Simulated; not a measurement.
This guess for ZnSnN2 is about to be relaxed.

```
Zn Sn N
1.0
     4.08424    0.00000    0.00000
     0.00000    4.08424    0.00000
     0.00000    0.00000    3.36528
Zn Sn N
1 1 2
Direct
  0.50000 0.50000 0.50000
  0.00000 0.00000 0.00000
  0.00000 0.50000 0.00000
  0.50000 0.00000 0.00000
```

All numbers below come from DFT PBE, scalar-relativistic, plane waves, PAW. Cutoff 420 eV, Gaussian smearing, Γ-centred meshes. Cell and atoms relax on a converged mesh. In metals the finer mesh still leaves noise of several meV/atom or more. The steps can't lower the symmetry of their start. No spin polarisation.

A guess keeps its type if space group and coordination stay and the shape of the cell changes little (axis ratios within about 15 %, angles within 6°); the volume may change.

Q: Does it keep its structure type, or change into something else?

A: It keeps its type. The symmetry stays P4/mmm (No. 123). The volume per atom shrinks by 3.3 %, from 14.0 to 13.6 Å³. The shortest distance goes from 2.04 Å (Sn–N) to 2.08 Å (Sn–N). The ratio c/a of the conventional cell changes by a factor of 0.92. Counting neighbours within 15 % of an atom's shortest distance, the start has N 2, Sn 4, Zn 8 and the end N 2, Sn 4, Zn 8.

Energies over the elements count from the elements' standard structures at the same level (N₂ as a molecule), with no fitted energy shifts. The references include grey tin.

Q: At what energy does it end?

A: +1.14 eV/atom. A positive value: parting into the elements would lower its energy.

The last run used a 12×12×14 mesh (in the run's order of axes) for its 4-atom cell and Gaussian smearing of 0.10 eV. Symmetry constrained the relaxation, so the result can be a saddle point. Another cell of ZnSnN2 relaxed alike, in Cm, lies 0.92 eV/atom lower, so this cell isn't the stable form at this level.

Wall times with 4 atoms in the input, where recorded: PBE single point, 2.8 s; PBE cell relaxation (2 runs), 2.7 min each. They ran on one thread of Intel Xeon at 2.7 GHz. Launch command: `dft run input.yaml --threads 1 --pin off --max-ram 2560MiB --backend cpu --events-out ev --progress --plain --runs-dir out`. The times give a sense of scale, and aren't a controlled comparison. The hosts were shared, so the times are rough. The program was a development build.
